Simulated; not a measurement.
From GaP to InP

```
CELL_PARAMETERS angstrom
0.00000 3.57452 0.00000
3.57452 0.00000 0.00000
1.78726 1.78726 -2.78189
ATOMIC_POSITIONS crystal
Ga 0.00000 0.00000 0.00000
P 0.42800 0.42800 0.14400
```

Computed with plane-wave PAW DFT: PBE, 420 eV cutoff, 12×12×12 Γ-centred mesh, fermi-dirac occupations of width 0.100 eV. Spin: none. Single points at fixed atoms.

Now every Ga is replaced by In on the same fractional sites, and the cell goes from 17.77 to 21.79 Å³ an atom (a = 3.826 Å, b = 3.826 Å, c = 4.023 Å, α = 61.61°, β = 61.61°, γ = 90.00°; 11×11×11 Γ-centred mesh, fermi-dirac occupations of width 0.100 eV).

What changes?

The runs give:

| quantity | GaP | InP |
| --- | --- | --- |
| pressure (GPa) | 0.6 | 1.5 |
| formation energy (eV/atom) | -0.036 | 0.017 |

Mean Bader charges in e: Ga +0.78 becomes In +0.89; P -0.78 → -0.89. In is about as electronegative as Ga (Pauling 1.78 against 1.81), in the same group; its site ends 0.11 e more positive, which electronegativity alone doesn't explain; the P atoms balance it. Neither shows a clear gap on its mesh.

Origins: GaP, a known structure type with other elements put in, at an estimated volume; InP, a known structure type with other elements put in, at an estimated volume. An invented cell need not be a known compound.

Caveats: atoms and cells are not relaxed; pressure is positive in compression; a dash marks a value that doesn't apply or isn't given.

Of two timed runs behind this (inputs of 2 atoms), the shorter took 26 s of wall time and the longer 29 s, on one thread (processor not recorded). The program was a development build.
